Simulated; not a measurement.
input.yaml

```yaml
crystal:
  lattice:
    - [5.0972682304, 0.0, 0.0]
    - [0.0, 5.0972682304, 0.0]
    - [0.0, 0.0, 5.0972682304]
  atoms:
    - { symbol: Pt, position: [1.0, 0.0, 0.0] }
    - { symbol: Pt, position: [0.5, 0.5, 0.5] }
    - { symbol: Pt, position: [0.25, 1.0, 0.5] }
    - { symbol: Pt, position: [0.75, 1.0, 0.5] }
    - { symbol: Pt, position: [0.5, 0.25, 1.0] }
    - { symbol: Pt, position: [0.5, 0.75, 1.0] }
    - { symbol: Pt, position: [0.0, 0.5, 0.25] }
    - { symbol: Pt, position: [0.0, 0.5, 0.75] }
hamiltonian:
  xc: rpbe
  pseudopotentials:
    kind: paw
    paw:
      Pt: "pseudopotentials/Pt.paw"
basis:
  ecutwfc: 420
  fft_grid_basis: typed
kpoints:
  mp_grid: { grid: [7, 7, 7], shift: [0, 0, 0] }
magnetization:
  spin_polarized: false
scf:
  occupations: { method: fermi_dirac, width: 0.1 }
output:
  write_density: true
  write_potential: true
  elf: true
  volumetric_format: npy
```

Terminal output

```
Engine: dft, x86_64-unknown-linux-gnu
Pseudopotentials: kind: paw
Pseudopotential: Pt, paw, valence charge 18, recommended cutoff 420 eV (normal) 
Functional definition: RPBE
  parameter kappa = 0.804
  parameter beta = 0.06672455060314922
  exchange = rpbe_x(kappa = kappa, mu = beta*pi^2/3)
  correlation = pbe_c(beta = beta)
Crystal: 8 atoms, lattice volume = 132.438 Å³
Basis set: ecut = 420 eV, 2553 PW (Γ)
Bands: 87, of which v1, the nominal top of the filled ones, is band 72 counted from 1 (71 counted from 0)
Symmetry: 48 space group operations
Space group: Pm-3n (ITA 223), of the structure as read, at distance tolerance 5.1e-5 Å
k-points: 20 of 343
Non-local potential: Pt, projectors of the file, l = 0: 3, l = 1: 2, l = 2: 2, l = 3: 1
PAW form: soft (Blöchl's): semilocal exchange-correlation on the pseudo side does not see the compensation charge
PAW frozen core: Pt, regenerated for the run's functional, and the local potential with it (the file was generated under x = pbe(κ = 0.804, μ = 0.2195149727645171), c = pbe(β = 0.06672455060314922))
PAW one-centre angular grid: Pt, 590 points (default); XC on 64 Gauss nodes
Initial density: superposition of atomic densities (neutral atoms: chi_scale 0, normalization atom), corrected by the library's trained network
Initial wavefunctions: pseudopotential atomic-orbital guess
Functional: x = rpbe, c = pbe(β = 0.06672455060314922)
SCF iter   1: F=—  HF=-100292.599378 eV  |F-HF|=—  |Δ(HF+E_count)|=         —  Δρ=1.04e-2  dr2=7.70e-2  ethr=1.77e-3  ⟨swp⟩=5.2  Hψ=5670  notcnv=0  defer=63
SCF iter   2: F=—  HF=-100292.596972 eV  |F-HF|=—  |Δ(HF+E_count)|=   2.41e-3  Δρ=5.30e-3  dr2=1.93e-2  ethr=5.34e-5  ⟨swp⟩=1.8  Hψ=2186  notcnv=0  defer=64
SCF iter   3: F=—  HF=-100292.594909 eV  |F-HF|=—  |Δ(HF+E_count)|=   2.06e-3  Δρ=6.35e-4  dr2=3.94e-4  ethr=1.34e-5  ⟨swp⟩=2.2  Hψ=2310  notcnv=0  defer=64
SCF iter   4: F=—  HF=-100292.594894 eV  |F-HF|=—  |Δ(HF+E_count)|=   1.44e-5  Δρ=1.49e-4  dr2=2.65e-5  ethr=2.74e-7  ⟨swp⟩=2.4  Hψ=2874  notcnv=0  defer=64
SCF iter   5: F=—  HF=-100292.594905 eV  |F-HF|=—  |Δ(HF+E_count)|=   1.13e-5  Δρ=3.05e-5  dr2=7.84e-7  ethr=1.84e-8  ⟨swp⟩=2.4  Hψ=2635  notcnv=0  defer=64
SCF iter   6: F=-100292.594906 eV  HF=-100292.594906 eV  |F-HF|=5.97e-10  |Δ(HF+E_count)|=   3.18e-7  Δρ=6.82e-6  dr2=4.73e-8  ethr=6.94e-11  ⟨swp⟩=6.5  Hψ=4333  notcnv=0
SCF 1 converged in 6 iterations: F = -100292.594906 eV  dr2 = 4.73e-8
SCF converged after 6 iterations
Free energy (F): -100292.594906 eV
Harris-Foulkes:  -100292.594906 eV  (|F-HF|=5.97e-10)
Internal energy: -100292.146139 eV  (E = F + TS)
E sigma→0 (E₀):  -100292.370522 eV
Entropy (-TS):   -0.448767 eV (-56.096 meV/atom)
Fermi energy:    20.713561 eV
--- Per-component energies (eV) ---
  E_band       = -1340.965588
  E_kinetic    = 5093.164428
  E_local      = -12783.353190  (includes V_loc(G=0)·N_el)
  E_nonlocal   = 1598.134027
  E_hartree    = 4733.135418
  E_xc         = -2090.328939
  E_vxc        = -2413.733573  (∫ρ·V_xc dr)
  E_paw        = -75741.651043  (= ΣΔE_a)
  E_vpaw       = -2301.453904  (= ΣTr[D̂ρ^β])
  E_aug_tail   = 0.001749  (compensation charges beyond the density's cutoff)
  E_ewald      = -21100.950019
  E_core_change = -0.298571  (= ΣΔE_core)
  E_smearing   = -0.448767  (= −TS)
  E_closure    = -0.000000  (closes the sum)
  Σ components = -100292.594906   (vs F -100292.594906, Δ=0.00e0)
--- Band table (eV; the first three rows and the last of 20) ---
  k-point 0: bands = ["-77.4258", "-77.4247", "-77.2750", "-77.2708", "-77.2708", "-77.2357", "-77.2357", "-77.2357", "-31.9937", "-31.9937", "-31.9605", "-31.7193", "-31.7193", "-31.7193", "-31.6925", "-31.6925", "-31.6925", "-31.4418", "-31.4418", "-31.4418", "-31.4098", "-31.4098", "-31.4098", "-31.4014", "-31.4014", "-31.4014", "-31.3873", "-31.3873", "-31.3873", "-31.3692", "-31.3692", "-31.3692", "11.5121", "14.0663", "14.0663", "15.1932", "15.3900", "15.5469", "15.5469", "15.5469", "16.3106", "16.3106", "16.3106", "16.5144", "16.5144", "16.5144", "16.8992", "16.8992", "16.9219", "17.0442", "17.0442", "17.8705", "17.8705", "17.8705", "17.9037", "17.9037", "17.9037", "19.0530", "19.0530", "19.0530", "19.2013", "19.2013", "19.2013", "19.4556", "19.4556", "19.9233", "19.9233", "20.5265", "20.5265", "20.5265", "20.8754", "20.8754", "20.8754", "23.0166", "23.0166", "23.0166", "23.8056", "23.8056", "24.0319", "26.9589", "27.9371", "27.9371", "28.8032", "28.8032", "28.8032", "29.2489", "29.2489"]
  k-point 1: bands = ["-77.4257", "-77.4247", "-77.2745", "-77.2710", "-77.2695", "-77.2375", "-77.2357", "-77.2357", "-31.9948", "-31.9824", "-31.9462", "-31.7187", "-31.7187", "-31.7094", "-31.6943", "-31.6943", "-31.6852", "-31.4458", "-31.4447", "-31.4447", "-31.4212", "-31.4087", "-31.4071", "-31.4071", "-31.4002", "-31.4002", "-31.3894", "-31.3884", "-31.3864", "-31.3864", "-31.3700", "-31.3700", "11.6696", "14.0267", "14.2194", "14.9201", "15.4301", "15.5634", "15.5634", "15.8453", "16.1680", "16.2141", "16.2141", "16.3250", "16.5989", "16.5989", "16.8163", "16.8382", "17.0639", "17.0901", "17.1856", "17.5390", "17.5390", "17.8686", "18.0155", "18.2350", "18.2350", "18.7584", "19.0151", "19.0151", "19.0453", "19.3395", "19.3395", "19.4399", "19.8344", "19.8614", "19.9481", "20.5655", "20.5655", "20.5948", "20.7312", "20.7312", "20.8814", "21.7172", "23.1095", "23.1095", "23.7340", "23.8956", "25.4552", "26.4877", "26.5104", "27.4833", "28.2243", "28.2243", "29.0128", "29.0128", "30.2023"]
  k-point 2: bands = ["-77.4255", "-77.4248", "-77.2736", "-77.2715", "-77.2650", "-77.2426", "-77.2357", "-77.2357", "-31.9963", "-31.9833", "-31.8717", "-31.7177", "-31.7177", "-31.6978", "-31.6978", "-31.6845", "-31.6689", "-31.4978", "-31.4552", "-31.4503", "-31.4503", "-31.4212", "-31.4056", "-31.4023", "-31.4023", "-31.3966", "-31.3966", "-31.3915", "-31.3846", "-31.3846", "-31.3720", "-31.3720", "12.1190", "13.8959", "14.5187", "14.5993", "15.5098", "15.5882", "15.5882", "15.8587", "15.9086", "16.0663", "16.0663", "16.3676", "16.6824", "16.6917", "16.6917", "16.9576", "17.1181", "17.2186", "17.5005", "17.5005", "17.5123", "17.7458", "18.2718", "18.2718", "18.3143", "18.3373", "18.8727", "18.8727", "19.0211", "19.4407", "19.6502", "19.6502", "19.6642", "19.7006", "20.3048", "20.4005", "20.4325", "20.4325", "20.7165", "20.8342", "20.8342", "20.8872", "23.2471", "23.2471", "23.5071", "23.7517", "25.2807", "25.4806", "27.0498", "27.0498", "27.5233", "27.8385", "29.2612", "29.2612", "30.5301"]
  k-point 19: bands = ["-77.4248", "-77.4247", "-77.2587", "-77.2580", "-77.2580", "-77.2502", "-77.2502", "-77.2497", "-31.7900", "-31.7899", "-31.7899", "-31.7099", "-31.7099", "-31.7048", "-31.6410", "-31.6410", "-31.6370", "-31.5956", "-31.5873", "-31.5873", "-31.4728", "-31.4711", "-31.4266", "-31.4266", "-31.4203", "-31.4108", "-31.4108", "-31.4076", "-31.4041", "-31.4041", "-31.4014", "-31.4014", "14.8082", "15.0387", "15.0387", "15.2399", "15.2913", "15.2913", "15.4083", "15.4357", "16.1173", "16.1173", "16.1723", "16.1723", "16.6956", "16.6956", "16.7278", "16.8953", "16.8953", "17.0556", "17.0789", "17.2067", "17.2067", "17.6581", "17.8196", "17.8196", "18.5968", "18.5968", "18.9819", "19.0337", "19.3244", "19.3244", "19.7242", "19.7906", "19.7906", "19.9211", "19.9211", "20.0388", "20.4180", "20.4180", "20.4381", "20.4381", "20.4590", "20.8131", "20.8131", "21.3259", "21.7869", "21.7869", "21.8742", "22.4627", "30.0171", "30.4125", "30.4125", "30.9480", "31.6629", "32.0740", "32.0740"]
```

Launched by

```sh
dft run input.yaml --threads 4 --pin off --max-ram 8192MiB --backend cpu --events-out ev --progress --plain --runs-dir out
```

On 4 threads of Intel(R) Xeon(R) 6975P-C (Granite Rapids) (shared host) this took about 2.4 s of wall time and 8 s of CPU time, with 0.63 GiB at the peak.
